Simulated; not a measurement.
ZrBr4, a known structure type with other elements, at an estimated volume

```xyz
10
Lattice="6.7367 0.0000 0.0000 0.0000 7.8445 0.0000 -2.1898 0.0000 6.2532" Properties=species:S:1:pos:R:3 pbc="T T T"
Br   -0.6605    0.8441    6.2394
Br    4.1125    0.8441    3.1403
Br    5.2074    7.0004    0.0138
Br    0.4344    7.0004    3.1128
Zr   -0.5475    1.2873    1.5633
Zr   -1.6424    6.5572    4.6899
Br    4.9726    2.8468    0.1282
Br    0.6692    2.8468    2.9984
Br   -0.4257    4.9977    6.1250
Br    3.8777    4.9977    3.2548
```

Single point with r2SCAN, no spin polarisation. Cutoff 500 eV, PAW datasets, 4×4×4 Γ-centred k mesh, fermi-dirac filling (width 0.1 eV).

Contacts: Zr–Br at 2.44 Å: least valence density 0.60 e/Å³ and ELF 0.35 there. These are pseudo-fields; inside the PAW spheres they differ from the all-electron ones.
Formation energy: -1.60 eV an atom against the elements' usual phases (free molecules for gases, crystals otherwise, with no correction for O₂ or N₂), so it is bound against them; other compounds may still compete. Relaxing would lower it.
Electronic structure: The gap is 3.29 eV, indirect (the least direct gap found is 3.37 eV).
Band edges: Within 0.7 eV of the edges, the states project mainly on Br p (97 %) below the gap and on Zr d (77 %) and Br p (20 %) above it.
Forces: The largest is on Zr5 (and as large on other atoms): 0.55 eV/Å, components (0.00, -0.55, 0.00). It makes 130° with the line to a nearest neighbour, Br7 at 2.44 Å.

Origin: a known structure type with other elements, at an estimated volume, so it need not be a known compound.

The run behind this (10 atoms in its input) took 2.8 min on one thread (processor not recorded). The program was a development build.
